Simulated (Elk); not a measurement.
# Band table of RbTe (Fm-3m)

```
cell (Å)
  0.0000 3.1072 3.1072
  3.1072 0.0000 3.1072
  3.1072 3.1072 0.0000
atom  nuclear charge  fractional position
  1  37.00  0.0000 0.0000 0.0000
  2  52.00  0.5000 0.5000 0.5000
```

The cell is a prototype at a set volume, not relaxed; it needn't be the stable phase.

Level of theory: DFT with PBE, scalar-relativistic, in Elk 11.2.3 (with local patches); a Γ-centred 8×8×8 k mesh, Fermi–Dirac smearing of 0.054 eV, R·Kmax = 7.5, lmax = 8, sphere radii Rb 2.40, Te 2.40 bohr, no spin polarisation. all-electron APW+lo with Dirac cores.

This run: nuclear charges 37 and 52.

Spin–orbit coupling is left out of the bands (the Dirac cores keep it), which matters for the heavy atoms. Elk's basis wasn't converged run by run.

Path points, in fractions of the reciprocal vectors: Γ (0.000, 0.000, 0.000), X (0.500, 0.000, 0.500), U (0.625, 0.250, 0.625), K (0.375, 0.375, 0.750), L (0.500, 0.500, 0.500), W (0.500, 0.250, 0.750). The distance column jumps between branches of the path. Levels in eV from the Fermi level; bands 7 to 17, counted from the lowest band of the run. The gap is zero.

```
# k(1/Å) point b7 b8 b9 b10 b11 b12 b13 b14 b15 b16 b17
0.000 Γ -10.02 -9.55 -9.55 -9.55 0.77 0.77 0.77 5.01 5.01 5.01 5.55
0.144 - -10.28 -9.56 -9.56 -9.24 0.33 0.71 0.71 4.79 5.25 5.25 5.77
0.289 - -10.58 -9.60 -9.60 -8.81 -0.48 0.57 0.57 4.30 5.92 5.92 6.07
0.433 - -10.76 -9.65 -9.65 -8.54 -1.11 0.44 0.44 3.79 6.44 6.76 6.92
0.578 - -10.79 -9.70 -9.70 -8.56 -1.30 0.36 0.36 3.35 6.87 7.08 8.13
0.722 - -10.66 -9.75 -9.75 -8.87 -1.09 0.33 0.33 3.02 7.23 7.41 9.37
0.867 - -10.41 -9.79 -9.79 -9.31 -0.74 0.32 0.32 2.82 7.20 7.69 9.75
1.011 X -10.20 -9.80 -9.80 -9.60 -0.57 0.32 0.32 2.75 7.06 7.80 10.15
1.130 - -10.19 -10.10 -9.79 -9.28 -0.56 0.11 0.25 2.97 7.25 7.97 9.61
1.249 - -10.43 -10.15 -9.76 -8.89 -0.55 -0.38 0.06 3.49 7.72 8.45 8.79
1.369 U -10.72 -10.09 -9.71 -8.51 -0.92 -0.51 -0.17 4.22 7.97 8.18 8.67
1.988 K -10.72 -10.09 -9.71 -8.51 -0.92 -0.51 -0.17 4.22 7.97 8.18 8.67
2.122 - -10.96 -10.00 -9.64 -8.16 -1.44 -0.43 -0.42 5.21 7.11 7.88 8.18
2.256 - -11.10 -9.90 -9.58 -7.95 -1.75 -0.56 -0.31 6.35 6.37 7.14 7.79
2.390 - -11.13 -9.81 -9.54 -7.93 -1.76 -0.56 -0.13 5.75 6.50 7.15 7.58
2.524 - -11.05 -9.72 -9.52 -8.11 -1.45 -0.40 0.09 5.29 5.97 6.76 7.26
2.658 - -10.87 -9.65 -9.52 -8.43 -0.90 -0.10 0.33 5.01 5.55 6.21 6.63
2.792 - -10.60 -9.59 -9.53 -8.85 -0.20 0.28 0.55 4.92 5.25 5.62 6.24
2.926 - -10.26 -9.56 -9.54 -9.27 0.47 0.62 0.71 4.96 5.07 5.19 5.82
3.060 Γ -10.02 -9.55 -9.55 -9.55 0.77 0.77 0.77 5.01 5.01 5.01 5.55
3.206 - -10.30 -9.55 -9.55 -9.24 0.44 0.63 0.63 4.98 5.14 5.14 5.91
3.352 - -10.67 -9.55 -9.55 -8.77 -0.27 0.30 0.30 4.91 5.49 5.49 6.82
3.498 - -11.00 -9.55 -9.55 -8.30 -1.06 -0.07 -0.07 4.96 6.05 6.05 7.86
3.644 - -11.24 -9.55 -9.55 -7.88 -1.75 -0.40 -0.40 5.17 6.78 6.78 8.45
3.790 - -11.39 -9.55 -9.55 -7.59 -2.21 -0.61 -0.61 5.50 7.67 7.67 8.21
3.936 L -11.44 -9.55 -9.55 -7.48 -2.38 -0.68 -0.68 5.70 7.94 8.50 8.50
4.055 - -11.41 -9.58 -9.56 -7.55 -2.30 -0.65 -0.65 5.72 7.52 8.38 8.47
4.174 - -11.31 -9.67 -9.59 -7.72 -2.07 -0.59 -0.58 5.76 6.84 8.38 8.66
4.293 - -11.15 -9.79 -9.66 -7.95 -1.74 -0.51 -0.49 5.74 6.26 8.68 8.91
4.412 - -10.95 -9.90 -9.77 -8.18 -1.39 -0.44 -0.41 5.69 5.86 8.35 9.12
4.531 - -10.74 -9.98 -9.92 -8.33 -1.10 -0.39 -0.38 5.64 5.67 7.79 9.38
4.651 W -10.63 -10.00 -10.00 -8.39 -0.98 -0.38 -0.38 5.62 5.62 7.57 9.42
4.777 - -10.57 -10.08 -9.93 -8.51 -0.80 -0.48 -0.22 4.54 6.83 7.53 9.39
4.903 - -10.39 -10.14 -9.86 -8.83 -0.54 -0.37 0.00 3.64 7.42 8.12 8.79
5.030 - -10.18 -10.10 -9.82 -9.25 -0.56 0.11 0.22 3.00 7.23 8.03 9.37
5.156 X -10.20 -9.80 -9.80 -9.60 -0.57 0.32 0.32 2.75 7.06 7.80 10.15
```

Time and hardware: the Elk run behind this (2 atoms in its input) needed 24 s of wall time on one thread of Intel Xeon 6975P-C (Granite Rapids). Command: `OMP_NUM_THREADS=1 elk`. The host was shared, so the time is rough.
